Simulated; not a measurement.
Crystal: ZrB.

```
Zr B
1.0
     3.30629    0.00000    0.00000
     0.00000    3.35484    0.00000
     0.00000    0.00000    2.94334
Zr B
1 1
Direct
  0.00000 0.50000 0.14302
  0.50000 0.00000 0.76847
```

The cell was built by a generator and needn't be a form met in nature.

* Program: an electronic-structure code
* Task: single point
* Functional: PBE
* Potentials or basis: all-electron LAPW, scalar-relativistic
* Cutoff: 205 eV (chosen from the basis error)
* Basis error allowed: 0.001 eV/atom
* k mesh: 8 × 8 × 9
* Occupations: fermi-dirac, width 0.05 eV
* Spin: no spin polarisation

On this cell: pressure -16.1 GPa; largest force 0.205 eV/Å; band gap on the k mesh none (metal or under the smearing width).

The same run follows on a disturbed copy (atoms moved at random, drawn with an rms of 0.05 Å):

```xyz
2
Lattice="3.3063 0.0000 0.0000 0.0000 3.3548 0.0000 0.0000 0.0000 2.9433" Properties=species:S:1:pos:R:3 pbc="T T T"
Zr    0.0753    1.6130    0.4476
B     1.6498    0.0027    2.2962
```

Problem. What does the disturbed cell give?

Solution. The energy (extrapolated to zero smearing) moves by +7.3 meV/atom; pressure -15.6 GPa; largest force 0.331 eV/Å; band gap on the k mesh none (metal or under the smearing width).

Forces in eV/Å, atoms in the order of the input:
```
Zr  -0.157  0.182  0.227
B    0.157 -0.182 -0.227
```

Stress tensor (GPa, compression positive):
```
-15.87  -0.28  -0.07
 -0.28 -14.68   0.15
 -0.07   0.15 -16.31
```

Caveats: so large a pressure means that the cell lies far from this level's equilibrium, or that cutoff or potentials fall short (some runs).

Of two timed runs behind this (PBE single point; inputs of 2 atoms), the shorter took 54 s of wall time and the longer 2.1 min, on one thread of Intel Xeon at 2.5 GHz (Skylake/Cascade Lake). Launch command: `dft run input.yaml --threads 1 --pin off --max-ram 3072MiB --backend cpu --events-out ev --progress --plain --runs-dir out`. The hosts were shared with other jobs. The program was a development build.
